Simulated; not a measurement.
# CrCuSe2: the cost of one run

Method: DFT PBE, scalar-relativistic, plane waves, PAW.

3 further runs of the same task are left out: 1 that didn't finish, 2 set aside as unsound or not needed.

## 1. The structure to begin with

The structure is trigonal, space group R-3m (No. 166). Conventional cell: a = 3.012 Å, b = 3.012 Å, c = 17.113 Å, α = 90.00°, β = 90.00°, γ = 120.00°. Cr (site symmetry -3m) has 6 O at 2.00 Å as nearest neighbours. Around Cu (site symmetry -3m) lie 2 O at 1.86 Å. Around O (site symmetry 3m) lie 1 Cu at 1.86 Å and 3 Cr at 2.00 Å.

Coordinates:

```
CELL_PARAMETERS angstrom
1.50622 0.86962 5.70418
-1.50622 0.86962 5.70418
0.00000 -1.73924 5.70418
ATOMIC_POSITIONS crystal
Cr 0.50000 0.50000 0.50000
Cu 0.00000 0.00000 0.00000
O 0.10843 0.10843 0.10843
O 0.89157 0.89157 0.89157
```

This cell was relaxed beforehand with the same method: volume 11.21 Å³/atom, gap on the mesh 1.09 eV, site moments up to 2.4 μB.

## 2. Swap O → Se

CrCuSe2 starts from the relaxed positions of CrCuO2, with all lengths scaled by 1.168, a guess from tabulated radii. Atoms that may carry a moment start with parallel spins.

## 3. Quick check of gap, pressure and forces (CrCuSe2)

input.yaml reads:

```yaml
crystal:
  lattice:
    - [1.7598188509, 1.0160318873, 6.6645706634]
    - [-1.7598188509, 1.0160318873, 6.6645706634]
    - [0.0, -2.0320637746, 6.6645706634]
  atoms:
    - { symbol: Cr, position: [0.5, 0.5, 0.5], spin: 3.0 }
    - { symbol: Cu, position: [0.0, 0.0, 0.0], spin: 1.0 }
    - { symbol: Se, position: [0.1084323366, 0.1084323366, 0.1084323366] }
    - { symbol: Se, position: [0.8915676634, 0.8915676634, 0.8915676634] }
basis:
  ecutwfc: 420
kpoints:
  mp_grid: { grid: [6, 6, 6] }
hamiltonian:
  xc: pbe
scf:
  occupations: { method: gaussian, width: 0.1 }
  lower_state_search: "off"
output:
  forces: true
  stress: true
  eigenvalues: true
  populations: true
magnetization:
  spin_polarized: true
```

Run with:

```sh
$ dft run input.yaml --threads 1 --pin off --max-ram 2560MiB --backend cpu --events-out ev --progress --plain --runs-dir out
```

**Question.** How long does this run take on 1 thread of Intel Xeon Platinum 8375C at 2.90GHz (Ice Lake), shared host, and how much memory does it need?

About 15 s, with a peak of 0.51 GiB.
